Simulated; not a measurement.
## A trial form of HfSiO₄

All numbers below come from an electronic-structure code, DFT PBE, scalar-relativistic, plane waves, PAW. Cutoff 420 eV, Gaussian smearing, Γ-centred meshes. Cell and atoms relax first on a coarse mesh, the cell is then made exact in the group found at 0.06 to 0.08 Å, and last on a converged mesh; the steps can't lower the symmetry of their start. No spin polarisation.

The guess for HfSiO₄ was made by a generator: species swapped into a database cell of DyCrO4 (Imma, No. 74), with Hf on the Dy sites and Si on the Cr sites. Lengths were set from tabulated atomic sizes, so they are only a guess.

```
CELL_PARAMETERS angstrom
-3.51479 3.54394 3.09681
3.51479 -3.54394 3.09681
3.51479 3.54394 -3.09681
ATOMIC_POSITIONS crystal
Hf 0.12500 0.37500 0.75000
Hf 0.87500 0.62500 0.25000
Si 0.62500 0.87500 0.75000
Si 0.37500 0.12500 0.25000
O 0.27000 0.71500 0.55500
O 0.66000 0.71500 0.94500
O 0.34000 0.28500 0.05500
O 0.73000 0.28500 0.44500
O 0.81200 0.25800 0.94600
O 0.81200 0.86600 0.55400
O 0.18800 0.74200 0.05400
O 0.18800 0.13400 0.44600
```

Energies over the elements count from the elements' standard structures at the same level (O₂ as a molecule), with no fitted energy shifts.

Question: Which structure results?

Answer: The symmetry goes from Imma (No. 74) to I4_1/amd (No. 141). The end has the zircon type. The volume per atom shrinks by 13.9 %, from 12.9 to 11.1 Å³. The shortest distance goes from 1.70 Å (Si–O) to 1.64 Å (Si–O). The end is written in a standard setting, so origin, axes and order of atoms can differ from the start's. Conventional cell: a = 6.646 Å, c = 6.014 Å. Hf is surrounded by 4 O at 2.14 Å, 4 O at 2.28 Å and 2 Si at 3.01 Å; around Si lie 4 O at 1.64 Å and 2 Hf at 3.01 Å; O is surrounded by 1 Si at 1.64 Å, 1 Hf at 2.14 Å and 1 Hf at 2.28 Å.

```
CELL_PARAMETERS angstrom
-3.32281 3.32281 3.00690
3.32281 -3.32281 3.00690
3.32281 3.32281 -3.00690
ATOMIC_POSITIONS crystal
Hf 0.00000 0.00000 0.00000
Hf 0.75000 0.25000 0.50000
Si 0.50000 0.50000 0.00000
Si 0.25000 0.75000 0.50000
O 0.13467 0.31888 0.81579
O 0.50308 0.31888 0.18421
O 0.24692 0.93112 0.31579
O 0.61533 0.93112 0.68421
O 0.68112 0.86533 0.18421
O 0.68112 0.49692 0.81579
O 0.06888 0.38467 0.31579
O 0.06888 0.75308 0.68421
```

Question: Give its energy and gap.

Answer: The formation energy is −3.138 eV/atom. The gap on the 6×6×6 mesh of the 12-atom cell is 5.33 eV.

A negative formation energy is needed for stability but isn't enough: competing phases decide.

The last run used Gaussian smearing of 0.02 eV. These runs have no spin–orbit coupling, which can matter for Hf. Kohn–Sham gaps at this level usually fall short of measured ones. A structure relaxed within its symmetry needn't be a true minimum.

Cost: of two of the runs behind this (PBE cell relaxation; inputs of 12 atoms), the shorter took 38 s of wall time and the longer 44 s, on one thread of Intel Xeon Platinum 8488C (Sapphire Rapids). Launch command: `dft run input.yaml --threads 1 --pin off --max-ram 2560MiB --backend cpu --events-out ev --progress --plain --runs-dir out`. The hosts were shared, and the program was a development build.
